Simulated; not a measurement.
Theory: DFT PBE, scalar-relativistic, plane waves, PAW. All cells share a 420 eV cutoff and Γ-centred k meshes spaced at most about 0.3 Å⁻¹ (about 0.25 or finer for metals, 2π included). No spin polarisation.

Each guess is relaxed in cell and atoms at zero pressure, on a coarse mesh first where it starts far from rest and then on a converged one. The steps can't lower the symmetry of the start, but it can rise. Energies are static (0 K, no zero-point motion).

Two unrelaxed guesses for BeCd2Te3:

A.

Space group P6/mmm (No. 191). a = 4.880 Å, b = 4.880 Å, c = 8.413 Å, α = 90.00°, β = 90.00°, γ = 120.00°
```csv
atom,site,symmetry,x,y,z
Be,1a,6/mmm,0.0000,0.0000,0.0000
Cd,2e,6mm,0.0000,0.0000,0.7689
Te,2c,-6m2,0.3333,0.6667,0.0000
Te,1b,6/mmm,0.0000,0.0000,0.5000
```

B.

Space group P-3m1 (No. 164). a = 4.197 Å, b = 4.197 Å, c = 10.305 Å, α = 90.00°, β = 90.00°, γ = 120.00°
| atom | site | symmetry | x | y | z |
| --- | --- | --- | --- | --- | --- |
| Be | 1a | -3m. | 0.0000 | 0.0000 | 0.0000 |
| Cd | 2d | 3m. | 0.3333 | 0.6667 | 0.6701 |
| Te | 1b | -3m. | 0.0000 | 0.0000 | 0.5000 |
| Te | 2d | 3m. | 0.3333 | 0.6667 | 0.1561 |

**Question.** Do they relax into the same structure? If not, which is lower?

**Answer.** No. B ends lower, by 0.58 eV/atom. A: P6/mmm at 28.9 Å³/atom → P6/mmm at 40.3 Å³/atom; B: P-3m1 at 26.2 Å³/atom → P-3m1 at 25.4 Å³/atom. Counting Te atoms around Be and Cd (those within 1.25 times the shortest such distance or 1.15 times the sum of covalent radii, 1.27 where that leaves under three; the shortest distance is added where it exceeds 1.18 times the sum of covalent radii), the end of A has Be 6 from 3.0 Å, Cd 1 and the end of B has Be 6 from 2.8 Å, Cd 6. The end of A holds Te–Te nets (shortest 3.04 Å); in the end of B the shortest Te–Te distance is 3.70 Å. End of A. Conventional cell: a = 5.257 Å, c = 10.112 Å. Around Be lie 2 Cd at 2.36 Å and 6 Te at 3.04 Å; around Cd lie 1 Be at 2.36 Å, 1 Te at 2.70 Å and 6 Te at 3.85 Å; Te on a site of symmetry -6m2 has 3 Te at 3.04 Å, 3 Be at 3.04 Å and 6 Cd at 3.85 Å; 1 more site not described. End of B. Conventional cell: a = 4.104 Å, c = 10.455 Å. Be is surrounded by 6 Te at 2.76 Å; around Cd lie 6 Te at 3.01–3.07 Å; Te on a site of symmetry -3m has 6 Cd at 3.01 Å; 1 more site not described.

Ends held by symmetry can be saddle points. Neither end is the lowest form computed: that has Be and Cd ordered on wurtzite sites, space group Cmc2_1 (No. 36) and lies 0.31 eV/atom below the better end. Spin–orbit coupling, which can matter for Te, is left out. Some candidate types were left out of the draw beforehand, so a known form may be missing.
